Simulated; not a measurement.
An input:

```yaml
crystal:
  lattice:
    - [-1.6575402044, 1.657498663, 1.2543911564]
    - [1.657498663, -1.6575402044, 1.2543911564]
    - [3.0897246399, 3.0897246399, -1.2544672396]
  atoms:
    - { symbol: Fe, position: [1.16766e-05, 0.9999883234, 1.0], spin: 2.515 }
    - { symbol: Fe, position: [0.7499883234, 0.2500116766, 0.5], spin: 2.515 }
hamiltonian:
  xc: pbe
  pseudopotentials:
    kind: paw
    paw:
      Fe: "pseudopotentials/Fe.paw"
basis:
  ecutwfc: 420
  fft_grid_basis: typed
kpoints:
  mp_grid: { grid: [17, 17, 8], shift: [0, 0, 0] }
magnetization:
  spin_polarized: true
scf:
  occupations: { method: fermi_dirac, width: 0.05 }
  lower_state_search: "off"
output:
  stress: true
```

Terminal output

```
Engine: dft, x86_64-unknown-linux-gnu
Pseudopotentials: kind: paw
Pseudopotential: Fe, paw, valence charge 16, recommended cutoff 420 eV (normal) 
Functional definition: PBE
  parameter kappa = 0.804
  parameter beta = 0.06672455060314922
  exchange = pbe_x(kappa = kappa, mu = beta*pi^2/3)
  correlation = pbe_c(beta = beta)
Crystal: 2 atoms, lattice volume = 25.696 Å³
Basis set: ecut = 420 eV, 525 PW (Γ)
Bands: 23, of which v1, the nominal top of the filled ones, is band 16 counted from 1 (15 counted from 0)
Symmetry: 4 space group operations
Space group: C2/c (ITA 15), of the structure as read, at distance tolerance 3.0e-5 Å
Magnetic group: BNS 15.85 (UNI 92), of the structure as read, at distance tolerance 3.0e-5 Å
k-points: 621 of 2312
Non-local potential: Fe, projectors of the file, l = 0: 3, l = 1: 2, l = 2: 3, l = 3: 1
PAW form: soft (Blöchl's): semilocal exchange-correlation on the pseudo side does not see the compensation charge
PAW one-centre angular grid: Fe, 590 points (default); XC on 64 Gauss nodes
Initial density: superposition of atomic densities (chi_scale 0.1, normalization cell)
Starting moments: Σ|m| = 5.03 μB on 2 of 2 sites
Initial wavefunctions: pseudopotential atomic-orbital guess
Functional: x = pbe(κ = 0.804, μ = 0.2195149727645171), c = pbe(β = 0.06672455060314922)
iter 1 solved again at ethr=8.94e-4 eV; its pass at ethr=3.10e-3 eV (dr2=2.86e-1 eV) is discarded
SCF iter   1: F=—  HF=-8960.316642 eV  |F-HF|=—  |Δ(HF+E_count)|=         —  Δρ=5.04e-2 (↑1.29e-2 ↓5.04e-2)  dr2=2.87e-1  dr2_m=1.97e-1  M=4.985 μB ∫|m|=5.016 μB  β_m=1.00  ethr=8.94e-4  ⟨swp⟩=1.0  Hψ=142474  notcnv=0
SCF iter   2: F=—  HF=-8960.441188 eV  |F-HF|=—  |Δ(HF+E_count)|=   1.25e-1  Δρ=2.42e-2 (↑7.51e-3 ↓2.42e-2)  dr2=7.37e-2  dr2_m=4.14e-2  M=5.034 μB ∫|m|=5.198 μB  β_m=1.00  ethr=8.94e-4  ⟨swp⟩=2.0  Hψ=47303  notcnv=0  defer=1
SCF iter   3: F=—  HF=-8960.477985 eV  |F-HF|=—  |Δ(HF+E_count)|=   3.68e-2  Δρ=9.12e-3 (↑5.65e-3 ↓9.12e-3)  dr2=7.84e-3  dr2_m=8.96e-3  M=5.080 μB ∫|m|=5.295 μB  β_m=1.00  ethr=2.30e-4  ⟨swp⟩=2.0  Hψ=42048  notcnv=0  defer=82
SCF iter   4: F=—  HF=-8960.541646 eV  |F-HF|=—  |Δ(HF+E_count)|=   6.37e-2  Δρ=4.16e-3 (↑4.16e-3 ↓2.62e-3)  dr2=5.00e-4  dr2_m=2.47e-3  M=5.114 μB ∫|m|=5.349 μB  β_m=1.00  ethr=2.45e-5  ⟨swp⟩=2.0  Hψ=52274  notcnv=0  defer=136
SCF iter   5: F=—  HF=-8960.593728 eV  |F-HF|=—  |Δ(HF+E_count)|=   5.21e-2  Δρ=3.45e-3 (↑3.45e-3 ↓1.36e-3)  dr2=7.38e-4  dr2_m=1.26e-3  M=5.139 μB ∫|m|=5.386 μB  β_m=1.00  ethr=1.56e-6  ⟨swp⟩=2.0  Hψ=54465  notcnv=0  defer=235
SCF iter   6: F=—  HF=-8960.624319 eV  |F-HF|=—  |Δ(HF+E_count)|=   3.06e-2  Δρ=2.08e-3 (↑2.08e-3 ↓1.20e-3)  dr2=1.57e-4  dr2_m=6.13e-4  M=5.156 μB ∫|m|=5.411 μB  β_m=0.30  ethr=1.56e-6  ⟨swp⟩=2.0  Hψ=52967  notcnv=0  defer=239
Mixer restart at iter 6: flushing history
spin-set hold released at iteration 6 (site moments contracting): the magnetisation degrees of freedom join the quasi-Newton model from the next iteration; the mixer history was flushed
SCF iter   7: F=—  HF=-8960.644628 eV  |F-HF|=—  |Δ(HF+E_count)|=   2.03e-2  Δρ=2.39e-3 (↑2.39e-3 ↓1.95e-3)  dr2=4.48e-5  dr2_m=1.09e-3  M=5.169 μB ∫|m|=5.428 μB  β_m=0.65  ethr=4.91e-7  ⟨swp⟩=2.0  Hψ=48941  notcnv=0  defer=239
SCF iter   8: F=—  HF=-8960.666426 eV  |F-HF|=—  |Δ(HF+E_count)|=   2.18e-2  Δρ=2.45e-3 (↑2.45e-3 ↓1.20e-3)  dr2=2.72e-4  dr2_m=7.75e-4  M=5.209 μB ∫|m|=5.485 μB  β_m=0.82  ethr=1.40e-7  ⟨swp⟩=3.1  Hψ=72562  notcnv=0  defer=251
SCF iter   9: F=—  HF=-8960.667795 eV  |F-HF|=—  |Δ(HF+E_count)|=   1.37e-3  Δρ=2.95e-3 (↑2.95e-3 ↓2.54e-3)  dr2=5.02e-3  dr2_m=1.34e-5  M=5.210 μB ∫|m|=5.490 μB  β_m=0.55  ethr=1.40e-7  ⟨swp⟩=3.1  Hψ=65316  notcnv=0  defer=478  recentre
SCF iter  10: F=—  HF=-8960.666606 eV  |F-HF|=—  |Δ(HF+E_count)|=   1.19e-3  Δρ=1.99e-4 (↑1.99e-4 ↓1.15e-4)  dr2=1.84e-6  dr2_m=5.59e-6  M=5.212 μB ∫|m|=5.494 μB  β_m=0.78  ethr=1.40e-7  ⟨swp⟩=3.0  Hψ=63878  notcnv=0  defer=575
SCF iter  11: F=—  HF=-8960.666609 eV  |F-HF|=—  |Δ(HF+E_count)|=   2.62e-6  Δρ=3.47e-5 (↑3.47e-5 ↓3.09e-5)  dr2=9.77e-8  dr2_m=2.08e-7  M=5.213 μB ∫|m|=5.495 μB  β_m=0.89  ethr=3.13e-10  ⟨swp⟩=3.0  Hψ=108416  notcnv=0
SCF iter  12: F=-8960.666609 eV  HF=-8960.666609 eV  |F-HF|=2.38e-9  |Δ(HF+E_count)|=   3.38e-7  Δρ=9.75e-6 (↑3.10e-6 ↓9.75e-6)  dr2=1.10e-8  dr2_m=5.62e-9  M=5.213 μB ∫|m|=5.495 μB  ethr=3.05e-10  ⟨swp⟩=4.0  Hψ=82344  notcnv=0
SCF 1 converged in 12 iterations: F = -8960.666609 eV  dr2 = 1.10e-8
SCF converged after 12 iterations
Magnetization: 5.2128 μB (18.6064 up, 13.3936 down)
Absolute magnetization: 5.4949 μB (∫|ρ↑−ρ↓|, with the PAW one-centre terms)
Spin contamination: 0.1074 ħ² per cell (⟨S²⟩ above its minimum at these occupations)
Per-site moments (μB) at R_I (Å): [(2.660919894814922, 1.0348727043137418), (2.660919894814921, 1.0348727043137418)]
Free energy (F): -8960.666609 eV
Harris-Foulkes:  -8960.666609 eV  (|F-HF|=2.38e-9)
Internal energy: -8960.655185 eV  (E = F + TS)
E sigma→0 (E₀):  -8960.660897 eV
Entropy (-TS):   -0.011424 eV (-5.712 meV/atom)
Fermi energy:    16.090819 eV
--- Per-component energies (eV) ---
  E_band       = -499.193925
  E_kinetic    = 694.136779
  E_local      = -4442.179625  (includes V_loc(G=0)·N_el)
  E_nonlocal   = 442.358646
  E_hartree    = 1854.228627
  E_xc         = -233.105299
  E_vxc        = -299.970722  (∫ρ·V_xc dr)
  E_paw        = -2735.388372  (= ΣΔE_a)
  E_vpaw       = -602.003725  (= ΣTr[D̂ρ^β])
  E_aug_tail   = 0.001512  (compensation charges beyond the density's cutoff)
  E_ewald      = -4540.707451
  E_smearing   = -0.011424  (= −TS)
  E_closure    = 0.000000  (closes the sum)
  Σ components = -8960.666609   (vs F -8960.666609, Δ=0.00e0)
--- Stress (GPa, compression-positive) ---
      -10.619036       0.342039       0.006786
        0.342039     -10.619036       0.006786
        0.006789       0.006789      -9.695619
  P = ⅓ Tr σ = -10.3112 GPa (-103.112 kbar)
```

Launched by

```sh
dft run input.yaml --threads 1 --pin off --max-ram 3584MiB --backend cpu --events-out ev --progress --plain --runs-dir out
```

On 1 thread of Intel(R) Xeon(R) Platinum 8259CL CPU @ 2.50GHz (Skylake/Cascade Lake) (shared host) this took about 78 s of wall time and 77 s of CPU time.
